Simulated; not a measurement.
# CaCuF$_{4}$, a strained cell with displaced atoms

```
Ca Cu F
1.0
     0.06499    5.15155   -0.01934
     5.34115    0.06499   -0.07443
     2.77449    2.62682   -5.05049
Ca Cu F
2 2 8
Direct
  0.24648 0.27097 0.49594
  0.74446 0.77192 0.50044
  0.50552 0.99660 0.01411
  0.97512 0.50266 0.99668
  0.77772 0.27519 0.75077
  0.32549 0.46167 0.71940
  0.44374 0.94072 0.75738
  0.96026 0.77968 0.75526
  0.71937 0.55421 0.23693
  0.18641 0.70606 0.27075
  0.04717 0.23244 0.23734
  0.52899 0.02823 0.28678
```

The numbers come from plane-wave PAW DFT: PBE, no spin polarisation, 420 eV, 4×4×4 (shifted by 0.5, 0, 0.5 steps) k points, fermi-dirac occupations (width 0.1 eV). Nothing was relaxed.

(1) Give the Bader charges.

(2) What happens at the Fermi level?

(3) Is it stable against the elements?

(4) What do density and ELF say about some of the short contacts?

(5) What does the stress say?

(6) Where is the largest force?

Origin: a strained cell with displaced atoms, so it need not be a known compound. Caveats: many states at the Fermi level without spin polarisation, so a magnetic state may lie lower; the Fermi level lies in a narrow band between gaps, which spin or distortion may split; the k mesh is coarse if the cell is a metal; atoms or cell far from equilibrium.

Answers

(1) Bader charges in e: Ca +1.65, Cu +1.24 to +1.32, F -0.75 to -0.70. In the mean Ca gives up most and F takes most.

(2) It is a metal, with about 8 states/eV a cell as the mean within 0.25 eV of the Fermi level, mostly Cu d (61 %) and F p (34 %).

(3) -2.44 eV an atom against the elements' usual phases (free molecules for gases, crystals otherwise, with no correction for O₂ or N₂), so it is bound against them; other compounds may still compete. Relaxing would lower it.

(4) Cu–F at 1.60 Å: least valence density 1.50 e/Å³ and ELF 0.31 there. Ca–F at 2.11 Å: least valence density 0.42 e/Å³ and ELF 0.11 there. These are pseudo-fields; inside the PAW spheres they differ from the all-electron ones.

(5) The pressure is 24.5 GPa (compression positive), so with the atoms held at these fractions the cell would first expand; the forces are large, so a full relaxation may end otherwise. The principal stresses 15.7, 23.2, 34.6 GPa differ, so its shape would change too.

(6) The largest is on F8: 7.46 eV/Å, components (3.64, -3.54, 5.47). It makes 177° with the line to a nearest neighbour, Cu4 at 1.60 Å, pointing away from it.

Timing: the run behind this (12 atoms in its input) took 2.1 min (wall time) on 2 threads (processor not recorded). The program was a development build.
